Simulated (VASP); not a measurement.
Wanted: the native input for a VASP 6.6.1 run.

```
Task                   : single point
Functional             : PBE
Dispersion             : D3(BJ)
Potentials or basis    : VASP PAW PBE potentials, release 64 (Si, H)
Cutoff                 : 400 eV
k mesh                 : 1 × 1 × 1
Occupations            : gaussian, width 0.05 eV
Spin                   : no spin polarisation
Further INCAR settings : LREAL = Auto; ALGO = Fast; EDIFF = 1e-06; NBANDS = 148; ISYM = 0
```

The structure of Si49H20 lies in POSCAR:

```
Si49H20
1.0
    7.6805938572      7.6805938572      0.0000000000
   -7.6805938572      7.6805938572      0.0000000000
    0.0000000000      0.0000000000     23.4276500000
Si H
49 20
Direct
    0.7005149941      0.2994850059      0.4169282877
    0.7994850059      0.7005149941      0.4169282877
    0.0494850059      0.9505149941      0.4310142076
    0.2994850059      0.2005149941      0.4169282877
    0.9505149941      0.5494850059      0.4451001274
    0.2005149941      0.7994850059      0.4310142076
    0.4505149941      0.0494850059      0.4451001274
    0.5494850059      0.4505149941      0.4451001274
    0.8750000000      0.3750000000      0.3773276449
    0.8750000000      0.8750000000      0.3773276449
    0.1250000000      0.1250000000      0.3773276449
    0.3750000000      0.3750000000      0.3773276449
    0.1250000000      0.6250000000      0.3773276449
    0.3750000000      0.8750000000      0.3773276449
    0.6250000000      0.1250000000      0.3773276449
    0.6250000000      0.6250000000      0.3773276449
    0.0000000000      0.2500000000      0.3193726217
    0.0000000000      0.7500000000      0.3193726217
    0.2500000000      0.0000000000      0.3193726217
    0.5000000000      0.2500000000      0.3193726217
    0.2500000000      0.5000000000      0.3193726217
    0.5000000000      0.7500000000      0.3193726217
    0.7500000000      0.0000000000      0.3193726217
    0.7500000000      0.5000000000      0.3193726217
    0.8750000000      0.1250000000      0.2614175984
    0.8750000000      0.6250000000      0.2614175984
    0.1250000000      0.8750000000      0.2614175984
    0.3750000000      0.1250000000      0.2614175984
    0.1250000000      0.3750000000      0.2614175984
    0.3750000000      0.6250000000      0.2614175984
    0.6250000000      0.8750000000      0.2614175984
    0.6250000000      0.3750000000      0.2614175984
    0.7500000000      0.2500000000      0.2034625752
    0.7500000000      0.7500000000      0.2034625752
    0.0000000000      0.0000000000      0.2034625752
    0.2500000000      0.2500000000      0.2034625752
    0.0000000000      0.5000000000      0.2034625752
    0.2500000000      0.7500000000      0.2034625752
    0.5000000000      0.0000000000      0.2034625752
    0.5000000000      0.5000000000      0.2034625752
    0.8750000000      0.3750000000      0.1455075520
    0.8750000000      0.8750000000      0.1455075520
    0.1250000000      0.1250000000      0.1455075520
    0.3750000000      0.3750000000      0.1455075520
    0.1250000000      0.6250000000      0.1455075520
    0.3750000000      0.8750000000      0.1455075520
    0.6250000000      0.1250000000      0.1455075520
    0.6250000000      0.6250000000      0.1455075520
    0.2509434474      0.7490565526      0.5198180027
    0.9516281893      0.2983718107      0.1067115140
    0.7983718107      0.4516281893      0.1067115140
    0.9516281893      0.7983718107      0.1067115140
    0.7983718107      0.9516281893      0.1067115140
    0.2016281893      0.0483718107      0.1067115140
    0.0483718107      0.2016281893      0.1067115140
    0.4516281893      0.2983718107      0.1067115140
    0.2983718107      0.4516281893      0.1067115140
    0.2016281893      0.5483718107      0.1067115140
    0.0483718107      0.7016281893      0.1067115140
    0.4516281893      0.7983718107      0.1067115140
    0.2983718107      0.9516281893      0.1067115140
    0.7016281893      0.0483718107      0.1067115140
    0.5483718107      0.2016281893      0.1067115140
    0.7016281893      0.5483718107      0.1067115140
    0.5483718107      0.7016281893      0.1067115140
    0.3791136383      0.7826398652      0.5304470292
    0.1712921504      0.8147996604      0.5597410100
    0.2356018726      0.6165526874      0.5276910777
    0.0172289682      0.9827710318      0.4878166351
```

The cell was built by a generator and needn't be a form met in nature.

The input as run:

INCAR

```
SYSTEM = Si49H20
PREC     = Accurate       ! precision mode
ENCUT    = 400            ! plane-wave cutoff, eV
EDIFF    = 1E-6           ! SCF threshold, eV
ISMEAR   = 0              ! smearing method
SIGMA    = 0.05           ! smearing width, eV
LREAL    = Auto         
LASPH    = .True.         ! aspherical terms in the spheres
NELM     = 60             ! most SCF steps
ALGO     = Fast           ! electronic algorithm
ISIF     = 2              ! what is computed and relaxed
LWAVE    = .False.        ! write WAVECAR
LCHARG   = .False.        ! write CHGCAR
GGA      = PE             ! functional
IVDW     = 12             ! dispersion correction
NBANDS   = 148            ! bands
ISYM     = 0            
LUSENCCL = .False.
```

KPOINTS

```
regular mesh
0
Gamma
  1 1 1
  0 0 0
```

Potentials or basis: VASP PAW PBE potentials, release 64 (Si, H).

The run is started by

```console
$ cat potpaw_PBE.64/Si/POTCAR potpaw_PBE.64/H/POTCAR > POTCAR
$ mpirun -np 1 vasp_gam > vasp.out
```

It gave:

```json
{"Largest force": "2.263 eV/Å", "Band gap on the k mesh": "0.11 eV, direct", "Dispersion energy per atom": "-0.186 eV"}
```

Run time: 94 s on 1 × NVIDIA H100 80GB with 1 thread of AMD EPYC 7R13 Processor (Zen 3) (shared host), peak memory 1.9 GiB.
